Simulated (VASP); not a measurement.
# Al₃₁N₃₂: screened Coulomb integrals of an active space by constrained RPA

Al₃₁N₃₂, defect, 63 atoms in the cell. PBE, constrained RPA for the effective Coulomb interaction; PAW potentials Al_GW, N_GW (PBE set).

Target states: the levels about the Fermi energy that stand apart from the rest (chosen by energy alone, so states of the host may be among them); Empty bands asked for: 260; Cutoff of the response function (eV): 80.

## Input

INCAR.step1:
```
SYSTEM = Al31N32
  ENCUT = 420
  PREC = Normal
  ISMEAR = 0
  SIGMA = 0.05
  LASPH = .True.
  EDIFF = 1E-5
  GGA = PE
  ISYM = 0
  ISPIN = 2
  MAGMOM = 63*0.05
  LREAL = Auto
  ALGO = Fast
  IBRION = 2
  NSW = 25
  EDIFFG = -0.04
  NELM = 80
  LWAVE = .False.
  LCHARG = .False.
```

INCAR.step2:
```
SYSTEM = Al31N32
  ENCUT = 420
  PREC = Accurate
  ISMEAR = -1
  SIGMA = 0.05
  LASPH = .True.
  EDIFF = 1E-7
  GGA = PE
  ISYM = 0
  ALGO = Normal
  NELM = 150
  LWAVE = .True.
  LCHARG = .False.
```

INCAR.step3, as INCAR.step2 but for:
```
- NELM = 150
+ NELM = 40
+ NELMIN = 12
+ NBANDS = 386
+ LOPTICS = .True.
```

INCAR.step4:
```
SYSTEM = Al31N32
  ENCUT = 420
  PREC = Accurate
  ISMEAR = -1
  SIGMA = 0.05
  LASPH = .True.
  GGA = PE
  ISYM = 0
  ALGO = CRPA
  NBANDS = 392
  ENCUTGW = 80
  PRECFOCK = Fast
  LOCALIZED_BASIS = BLOCH
  LWAVE = .False.
  LCHARG = .False.
  NCRPA_BANDS = 126 127 128
  NTARGET_STATES = 126 127 128
```

KPOINTS:
```
k-points
0
Gamma
  1 1 1
```

POSCAR.step1:
```
Al31N32
1.0
    8.7359742384      0.0000000000      0.0000000000
    0.0000000000      8.7359742384      0.0000000000
    0.0000000000      0.0000000000      8.7359742384
Al N
31 32
Direct
    0.7500000000      0.2500000000      0.0000000000
    0.7500000000      0.0000000000      0.2500000000
    0.0000000000      0.0000000000      0.0000000000
    0.2500000000      0.2500000000      0.0000000000
    0.5000000000      0.5000000000      0.0000000000
    0.7500000000      0.7500000000      0.0000000000
    0.2500000000      0.0000000000      0.2500000000
    0.5000000000      0.2500000000      0.2500000000
    0.7500000000      0.5000000000      0.2500000000
    0.5000000000      0.0000000000      0.5000000000
    0.7500000000      0.2500000000      0.5000000000
    0.7500000000      0.0000000000      0.7500000000
    0.0000000000      0.5000000000      0.0000000000
    0.2500000000      0.7500000000      0.0000000000
    0.0000000000      0.2500000000      0.2500000000
    0.2500000000      0.5000000000      0.2500000000
    0.5000000000      0.7500000000      0.2500000000
    0.0000000000      0.0000000000      0.5000000000
    0.2500000000      0.2500000000      0.5000000000
    0.5000000000      0.5000000000      0.5000000000
    0.7500000000      0.7500000000      0.5000000000
    0.2500000000      0.0000000000      0.7500000000
    0.5000000000      0.2500000000      0.7500000000
    0.7500000000      0.5000000000      0.7500000000
    0.0000000000      0.7500000000      0.2500000000
    0.0000000000      0.5000000000      0.5000000000
    0.2500000000      0.7500000000      0.5000000000
    0.0000000000      0.2500000000      0.7500000000
    0.2500000000      0.5000000000      0.7500000000
    0.5000000000      0.7500000000      0.7500000000
    0.0000000000      0.7500000000      0.7500000000
    0.6250000000      0.1250000000      0.1250000000
    0.8750000000      0.3750000000      0.1250000000
    0.8750000000      0.1250000000      0.3750000000
    0.1250000000      0.1250000000      0.1250000000
    0.3750000000      0.3750000000      0.1250000000
    0.6250000000      0.6250000000      0.1250000000
    0.8750000000      0.8750000000      0.1250000000
    0.3750000000      0.1250000000      0.3750000000
    0.6250000000      0.3750000000      0.3750000000
    0.8750000000      0.6250000000      0.3750000000
    0.6250000000      0.1250000000      0.6250000000
    0.8750000000      0.3750000000      0.6250000000
    0.8750000000      0.1250000000      0.8750000000
    0.1250000000      0.6250000000      0.1250000000
    0.3750000000      0.8750000000      0.1250000000
    0.1250000000      0.3750000000      0.3750000000
    0.3750000000      0.6250000000      0.3750000000
    0.6250000000      0.8750000000      0.3750000000
    0.1250000000      0.1250000000      0.6250000000
    0.3750000000      0.3750000000      0.6250000000
    0.6250000000      0.6250000000      0.6250000000
    0.8750000000      0.8750000000      0.6250000000
    0.3750000000      0.1250000000      0.8750000000
    0.6250000000      0.3750000000      0.8750000000
    0.8750000000      0.6250000000      0.8750000000
    0.1250000000      0.8750000000      0.3750000000
    0.1250000000      0.6250000000      0.6250000000
    0.3750000000      0.8750000000      0.6250000000
    0.1250000000      0.3750000000      0.8750000000
    0.3750000000      0.6250000000      0.8750000000
    0.6250000000      0.8750000000      0.8750000000
    0.1250000000      0.8750000000      0.8750000000
```

Commands (each step's output is kept before the next begins):
```
cat potpaw_PBE.64/Al_GW/POTCAR potpaw_PBE.64/N_GW/POTCAR > POTCAR
cp INCAR.step1 INCAR
cp POSCAR.step1 POSCAR
mpirun -np 8 vasp_gam > vasp.out
cp CONTCAR POSCAR
rm WAVECAR CHG
cp INCAR.step2 INCAR
mpirun -np 8 vasp_std > vasp.out
cp INCAR.step3 INCAR
mpirun -np 8 vasp_std > vasp.out
cp INCAR.step4 INCAR
mpirun -np 8 vasp_std > vasp.out
```

## Result

- Screened Coulomb integral, mean over all pairs of target states (eV): 1.36
- Bare Coulomb integral, mean over all pairs (eV): 6.41

Target levels:

| Band | Energy (eV) | Occupation |
|---|---|---|
| 126 | 5.34 | 0.50 |
| 127 | 5.34 | 0.50 |
| 128 | 5.34 | 0.50 |

Screened density-density integrals (eV):

| Band | 126 | 127 | 128 |
|---|---|---|---|
| 126 | 1.39 | 1.33 | 1.34 |
| 127 | 1.33 | 1.40 | 1.34 |
| 128 | 1.34 | 1.34 | 1.39 |

Screened exchange integrals (eV):

| Band | 126 | 127 | 128 |
|---|---|---|---|
| 126 | 1.39 | 0.34 | 0.35 |
| 127 | 0.34 | 1.40 | 0.35 |
| 128 | 0.35 | 0.35 | 1.39 |

Bare density-density integrals (eV):

| Band | 126 | 127 | 128 |
|---|---|---|---|
| 126 | 6.55 | 6.30 | 6.37 |
| 127 | 6.30 | 6.57 | 6.35 |
| 128 | 6.37 | 6.35 | 6.50 |

Limits: bands 126, 127 and 128 have equal energies, and equal levels are mixed arbitrarily, so single integrals with them aren't fixed; at Gamma alone the cell of 63 atoms responds, the targets' own transitions included, like a medium with a dielectric constant of 5.8, and the screened values are too low where the host's own constant is smaller; no larger cell was tried.

VASP 6.6.1 took 409 s on 8 cores (Intel Xeon Platinum 8259CL @ 2.50GHz (Skylake/Cascade Lake)), a shared host.
